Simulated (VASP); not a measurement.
Crystal: GeSe.

```
Ge Se
1.0
     1.93500    1.11717    3.33667
    -1.93500    1.11717    3.33667
     0.00000   -2.23435    3.33667
Ge Se
1 1
Direct
  0.00778 0.00778 0.00778
  0.47122 0.47122 0.47122
```

The cell was built by a generator and needn't be a form met in nature.

```yaml
Program: VASP 6.6.1
Task: relaxation of cell and atoms
Functional: PBE
Dispersion: D3(BJ)
Potentials_or_basis: VASP PAW PBE potentials, release 64 (Ge_d, Se)
Cutoff: 600 eV
k_mesh: 9 × 9 × 8
Occupations: gaussian, width 0.03 eV
Spin: no spin polarisation
```

At the start: pressure 3.5 GPa; volume 21.64 Å³/atom.

Question: Where does the relaxation end?

Answer: Over 27 steps the energy falls by 26.2 meV/atom and the volume is 24.09 Å³/atom (+11.3 %); space group R3m (No. 160, to 0.05 Å).

Step by step:
| step | energy change (eV) | largest force (eV/Å) | pressure (GPa) | volume (Å³) |
| --- | --- | --- | --- | --- |
| 1 | 0.0000 | 0.4476 | 3.51 | 43.28 |
| 2 | -0.0393 | 0.0427 | 0.68 | 46.31 |
| 3 | -0.0408 | 0.1050 | 0.63 | 46.80 |
| 4 | -0.0418 | 0.1895 | 0.27 | 47.80 |
| 5 | -0.0420 | 0.1710 | 0.38 | 47.53 |
| 6 | -0.0452 | 0.1540 | -0.24 | 48.11 |
| 7 | -0.0455 | 0.1443 | -0.72 | 48.36 |
| 8 | -0.0476 | 0.1130 | -0.58 | 48.33 |
| 9 | -0.0505 | 0.0343 | -0.39 | 48.26 |
| 10 | -0.0486 | 0.1664 | 0.26 | 48.13 |
| 11 | -0.0511 | 0.0217 | -0.07 | 48.22 |
| 12 | -0.0511 | 0.0276 | -0.10 | 48.22 |
| 13 | -0.0516 | 0.0201 | 0.06 | 48.14 |
| 14 | -0.0518 | 0.0139 | 0.18 | 48.08 |
| 15 | -0.0520 | 0.0016 | 0.44 | 47.94 |
| 16 | -0.0520 | 0.0064 | 0.28 | 47.99 |
| 17 | -0.0523 | 0.0134 | -0.08 | 48.15 |
| 18 | -0.0523 | 0.0116 | 0.01 | 48.15 |
| 19 | -0.0523 | 0.0129 | -0.05 | 48.15 |
| 20 | -0.0523 | 0.0121 | 0.07 | 48.14 |
| 21 | -0.0523 | 0.0116 | 0.11 | 48.13 |
| 22 | -0.0523 | 0.0112 | 0.09 | 48.13 |
| 23 | -0.0523 | 0.0106 | -0.05 | 48.15 |
| 24 | -0.0523 | 0.0113 | 0.03 | 48.15 |
| 25 | -0.0523 | 0.0106 | 0.05 | 48.15 |
| 26 | -0.0523 | 0.0103 | 0.03 | 48.15 |
| 27 | -0.0523 | 0.0091 | -0.05 | 48.18 |

Final structure:
```
Ge Se
1.0
     1.98554    1.14635    3.52794
    -1.98554    1.14635    3.52794
     0.00000   -2.29270    3.52794
Ge Se
1 1
Direct
  0.00870 0.00870 0.00870
  0.47030 0.47030 0.47030
```

Run time: the PBE+D3(BJ) cell relaxation behind this (2 atoms in its input) took 7.9 min on one MPI rank of Intel Xeon 6975P-C (Granite Rapids). Launch command: `mpirun -np 1 vasp_std > vasp.out`. The host was shared, so the time is rough.
